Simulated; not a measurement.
# Relaxation: CuRh2Se4

The input file (plane waves):

```yaml
crystal:
  lattice:
    - [0.0, 5.194699, 5.194699]
    - [5.194699, 0.0, 5.194699]
    - [5.194699, 5.194699, 0.0]
  atoms:
    - { symbol: Cu, position: [0.0, 0.0, 0.0] }
    - { symbol: Cu, position: [0.25, 0.25, 0.25] }
    - { symbol: Rh, position: [0.625, 0.625, 0.625] }
    - { symbol: Rh, position: [0.125, 0.625, 0.625] }
    - { symbol: Rh, position: [0.625, 0.625, 0.125] }
    - { symbol: Rh, position: [0.625, 0.125, 0.625] }
    - { symbol: Se, position: [0.385, 0.385, 0.385] }
    - { symbol: Se, position: [0.405, 0.865, 0.865] }
    - { symbol: Se, position: [0.385, 0.385, 0.845] }
    - { symbol: Se, position: [0.865, 0.405, 0.865] }
    - { symbol: Se, position: [0.845, 0.385, 0.385] }
    - { symbol: Se, position: [0.865, 0.865, 0.865] }
    - { symbol: Se, position: [0.385, 0.845, 0.385] }
    - { symbol: Se, position: [0.865, 0.865, 0.405] }
  symmetry: { tolerance: 0.0003 }
kpoints:
  mp_grid: { grid: [6, 6, 6], shift: [0, 0, 0] }
magnetization:
  spin_polarized: false
scf:
  occupations: { method: fermi_dirac }
  lower_state_search: "off"
hamiltonian:
  pseudopotentials: { kind: paw }
  xc: r2scan
basis:
  ecutwfc: 500
  fft_grid_basis: typed
relax:
  max_steps: 40
  cell: { p_target: 0.0 }
  f_tol: 0.03
output:
  forces: true
  stress: true
  eigenvalues: true
  bader: true
  populations: true
  elf: true
  write_potential: true
  volumetric_format: npy
  dos:
    e_range: [-12, 8]
    de: 0.05
    projected: { site_lists: { Cu: [Cu], Rh: [Rh], Se: [Se] } }
checkpoint:
  read: saved_state
```

Launch command:

```bash
dft run input.yaml --threads 2 --pin off --max-ram 3584MiB --backend cpu --events-out ev --progress --plain --runs-dir out
```

Origin of the cell: a known structure type with other elements, at an estimated volume, so it need not be a known compound.

The smearing width isn't typed, so it takes its default of 0.1 eV.

The saved state is a converged single point of the same cell.

Steps («new basis» is an SCF on plane waves selected anew at the same cell):

```json
{"step": "1", "ΔF (meV/atom)": "0.0", "max force component (eV/Å)": "0.057", "P (GPa)": "-2.06", "volume (Å³)": "280.36", "SCF iterations": "7", "step was": "accepted"}
{"step": "2", "ΔF (meV/atom)": "-3.4", "max force component (eV/Å)": "0.081", "P (GPa)": "0.26", "volume (Å³)": "273.76", "SCF iterations": "8", "step was": "accepted"}
{"step": "3", "ΔF (meV/atom)": "-3.8", "max force component (eV/Å)": "0.008", "P (GPa)": "-0.01", "volume (Å³)": "273.56", "SCF iterations": "6", "step was": "accepted"}
{"step": "4", "ΔF (meV/atom)": "-3.7", "max force component (eV/Å)": "0.008", "P (GPa)": "-0.01", "volume (Å³)": "273.56", "SCF iterations": "7", "step was": "new basis"}
```

Before:

Space group Fd-3m (No. 227); the run's cell has a = 7.346 Å, b = 7.346 Å, c = 7.346 Å, α = 60.00°, β = 60.00°, γ = 60.00°. Shortest distances: Cu–Se 2.43 Å, Rh–Se 2.50 Å, Se–Se 3.38 Å.

The relaxed structure.

Space group Fd-3m (No. 227); the run's cell has a = 7.287 Å, b = 7.287 Å, c = 7.287 Å, α = 60.00°, β = 60.00°, γ = 60.00°. Shortest distances: Cu–Se 2.39 Å, Rh–Se 2.49 Å, Se–Se 3.38 Å.

```yaml
crystal:
  lattice:
    - [0.00000, 5.15240, 5.15240]
    - [5.15240, 0.00000, 5.15240]
    - [5.15240, 5.15240, 0.00000]
  atoms:
    - { symbol: Cu, position: [0.00000, 0.00000, 0.00000] }
    - { symbol: Cu, position: [0.25000, 0.25000, 0.25000] }
    - { symbol: Rh, position: [0.62500, 0.62500, 0.62500] }
    - { symbol: Rh, position: [0.12500, 0.62500, 0.62500] }
    - { symbol: Rh, position: [0.62500, 0.62500, 0.12500] }
    - { symbol: Rh, position: [0.62500, 0.12500, 0.62500] }
    - { symbol: Se, position: [0.38394, 0.38394, 0.38394] }
    - { symbol: Se, position: [0.40182, 0.86606, 0.86606] }
    - { symbol: Se, position: [0.38394, 0.38394, 0.84818] }
    - { symbol: Se, position: [0.86606, 0.40182, 0.86606] }
    - { symbol: Se, position: [0.84818, 0.38394, 0.38394] }
    - { symbol: Se, position: [0.86606, 0.86606, 0.86606] }
    - { symbol: Se, position: [0.38394, 0.84818, 0.38394] }
    - { symbol: Se, position: [0.86606, 0.86606, 0.40182] }
```

```
Free energy lowered by                                                                 : 3.7 meV/atom
Volume change                                                                          : -2.42 %
Final pressure                                                                         : -0.01 GPa
Relaxation steps listed                                                                : 4
Formation energy (elements under the same functional, gases as molecules, uncorrected) : -0.484 eV/atom
```

Caveats: no moments, though an odd count or open d shells may carry them; the relaxation held the start's symmetry, so the end may be a saddle point.

Time: 5.6 min on 2 threads of Intel(R) Xeon(R) Platinum 8375C CPU @ 2.90GHz (Ice Lake), on a shared host, peak memory 1.9 GiB, from a saved density.
